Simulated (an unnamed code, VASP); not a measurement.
Ag in VASP and in the unnamed code

Contents of POSCAR:

```
Ag
1.0
    1.5515052915      0.8957619977      2.0035039937
   -1.5515052915      0.8957619977      2.0035039937
    0.0000000000     -1.7915239954      2.0035039937
Ag
1
Direct
    0.0000000000      0.0000000000      0.0000000000
```

The input INCAR.step1:

```
SYSTEM = Ag
PREC     = Accurate       ! precision mode
ENCUT    = 600            ! plane-wave cutoff, eV
ISMEAR   = 0              ! smearing method
SIGMA    = 0.1            ! smearing width, eV
LREAL    = .False.        ! projectors in reciprocal space
LASPH    = .True.         ! aspherical terms in the spheres
NELM     = 100            ! most SCF steps
GGA      = PE             ! functional
ALGO     = Normal         ! electronic algorithm
EDIFF    = 1E-4           ! SCF threshold, eV
LWAVE    = .True.         ! write WAVECAR
LCHARG   = .False.        ! write CHGCAR
```

File INCAR.step2:

```
SYSTEM = Ag
PREC     = Accurate       ! precision mode
ENCUT    = 600            ! plane-wave cutoff, eV
EDIFF    = 1E-6           ! SCF threshold, eV
ISMEAR   = 0              ! smearing method
SIGMA    = 0.1            ! smearing width, eV
LREAL    = .False.        ! projectors in reciprocal space
LASPH    = .True.         ! aspherical terms in the spheres
NELM     = 100            ! most SCF steps
ALGO     = Normal         ! electronic algorithm
ISIF     = 3              ! what is computed and relaxed
LWAVE    = .False.        ! write WAVECAR
LCHARG   = .False.        ! write CHGCAR
METAGGA  = R2SCAN         ! meta-GGA
LMIXTAU  = .True.       
IBRION   = 2              ! ionic algorithm
NSW      = 90             ! ionic steps
EDIFFG   = -0.04          ! ionic threshold
ISTART   = 1
```

File KPOINTS:

```
regular mesh
0
Gamma
  9 9 9
  0 0 0
```

Input for the unnamed code:

```yaml
crystal:
  lattice:
    - [1.5515052915, 0.8957619977, 2.0035039937]
    - [-1.5515052915, 0.8957619977, 2.0035039937]
    - [0.0, -1.7915239954, 2.0035039937]
  atoms:
    - { symbol: Ag, position: [0.0, 0.0, 0.0] }
basis:
  ecutwfc: 500
kpoints:
  mp_grid: { grid: [9, 9, 9] }
hamiltonian:
  xc: r2scan
scf:
  occupations: { method: gaussian, width: 0.1 }
  lower_state_search: "off"
output:
  forces: true
  stress: true
  eigenvalues: true
relax:
  adjacent_minimum: "off"
  f_tol: 0.04
  max_steps: 70
  cell: { stress_tol: 0.4 }
```

Alike in both runs: task relaxation of cell and atoms; functional r2SCAN; k mesh 9 × 9 × 9; occupations gaussian, width 0.1 eV; no spin polarisation.

|  | VASP | unnamed code |
| --- | --- | --- |
| version | VASP 6.6.1 | unnamed code |
| potentials or method | VASP PAW PBE potentials, release 64 (Ag) | scalar-relativistic, plane waves, PAW |
| plane-wave cutoff (eV) | 600 | 500 |
| valence electrons in the cell | 11 | 19 |

```csv
,VASP,unnamed code,unnamed code less VASP
"gap on the k mesh at the Fermi level, each at its own relaxed structure (eV)",none,none,-
relaxed volume (Å³/atom),17.28,17.25,-0.039
relaxed cell length with the largest relative difference (Å),2.901,2.900,-0.0013
energy change over the relaxation (meV/atom),-193,-190,+3.0
```

A gap of «none» marks a metal or a gap that the smearing closes. The two sets of potentials don't hold the same shells in valence.

Caveats: the PAW data sets were made with another functional, which shifts forces and pressure a little (VASP).
